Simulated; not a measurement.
The calculation used an electronic-structure code, DFT PBE, scalar-relativistic, plane waves, PAW. Settings: cutoff 420 eV, Γ-centred meshes spaced at most about 0.3 Å⁻¹, and about 0.25 Å⁻¹ or finer for metals (2π included), Gaussian smearing. No spin polarisation.

These are static total energies at zero pressure.

Task: Which of these relaxed structures of Zn2As is the lowest in energy?
A.

```xyz
6
Lattice="4.0669 0.0000 0.0000 -2.0334 3.5220 0.0000 0.0000 0.0000 8.1989" Properties=species:S:1:pos:R:3 pbc="T T T"
Zn    0.0000    2.3480    4.8268
Zn    2.0334    1.1740    0.7274
Zn    0.0000    2.3480    7.4715
Zn    2.0334    1.1740    3.3721
As    0.0000    2.3480    2.0497
As    2.0334    1.1740    6.1491
```

B.

```xyz
3
Lattice="4.3976 0.0000 0.0000 -2.1988 3.8084 0.0000 0.0000 0.0000 3.1843" Properties=species:S:1:pos:R:3 pbc="T T T"
Zn    0.0000    2.5390    1.5922
Zn    2.1988    1.2695    1.5922
As    0.0000    0.0000    0.0000
```

Result: A. The other, B, lies 224 meV/atom higher. Forms: A P6_3/mmc; B P6/mmm. Counting As atoms around Zn (those within 1.25 times the shortest such distance or 1.15 times the sum of covalent radii; the shortest distance is added where it is long for a bond): A has Zn 4; B has Zn 6 from 3.0 Å. Both come from invented guesses.

In P6/mmm an odd number of electrons in the primitive cell allows no gap without spin; a larger cell or a magnetic state could open one. Cells relaxed within their symmetry can be saddle points. Some types were kept out of the candidates beforehand, so the set may lack a known form.
